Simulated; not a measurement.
# KF: the cell at several levels of theory

An exercise on one series of results from a longer session: the logs are not shown, and one member is left open.

Code: an electronic-structure code. PAW datasets, plane waves, zero pressure. No spin polarisation. The prototype was imposed, so other structures may be more stable.

## The structure to begin with

In-plane lattice: a = 3.774 Å, b = 3.774 Å, γ = 120.0°; thickness between the outer nuclei 0.40 Å. Around K lie 3 F at 2.22 Å; around F lie 3 K at 2.22 Å.

The structure in full:

```
CELL_PARAMETERS angstrom
3.77370 0.00000 0.00000
-1.88685 3.26812 0.00000
0.00000 0.00000 16.00000
ATOMIC_POSITIONS crystal
K 0.33333 0.66667 0.50000
F 0.66667 0.33333 0.52500
```
Periodic in the plane only; c spans the vacuum.

Set-up of the first run:

Input file input.yaml:

```yaml
crystal:
  lattice:
    - [3.7737023022, 0.0, 0.0]
    - [-1.8868511511, 3.26812206, 0.0]
    - [0.0, 0.0, 16.0]
  atoms:
    - { symbol: K, position: [0.3333333333, 0.6666666667, 0.5] }
    - { symbol: F, position: [0.6666666667, 0.3333333333, 0.525] }
  periodic: [true, true, false]
kpoints:
  mp_grid: { grid: [12, 12, 1] }
hamiltonian:
  xc: pbe
scf:
  occupations: { method: fermi_dirac, width: 0.02 }
relax:
  f_tol: 0.005
  cell: {}
```

Among the steps run: Relaxation with PBE; r2SCAN: cell and atoms; Relaxation with PBEsol; LDA: cell and atoms; Relaxation with HSE06.

One of the session's tables, all rows but one given; the rest of the session is left out.

It belongs to the step «The cells side by side». 

```
 level  a (Å)  area (Å²/atom)
   PBE  4.318           8.074
r2SCAN  4.281           7.936
PBEsol      ?               ?
   LDA  4.162           7.501
 HSE06  4.285           7.951
```

**Question.** Estimate the row for PBEsol.

**Answer.** a (Å): 4.253; area (Å²/atom): 7.833. In the column «a (Å)» it lies between LDA (4.162) and r2SCAN (4.281).

The area runs from LDA (least) to PBE (most), a spread of 7.6 %, or 3.7 % in length if all axes shared it alike. The meshes differ: PBE 12×12×1, r2SCAN 6×6×1, PBEsol 6×6×1, LDA 6×6×1, HSE06 6×6×1.

Caveats from the session: Warnings in the runs' records: band table not solved further, structure snapped to symmetry, slab cell height set, xc potential rough in thin density.

Wall-clock times with 2 atoms in the input: PBEsol relaxation, 6.9 s; r2SCAN relaxation, 10 s; LDA relaxation, 12 s; PBE relaxation, 19 s; HSE06 relaxation, 59 s. They ran on one NVIDIA H100 GPU, with 2 threads of AMD EPYC 7R13 (Zen 3). The times give a sense of scale, and aren't a controlled comparison. The hosts were shared, and the program was a development build.
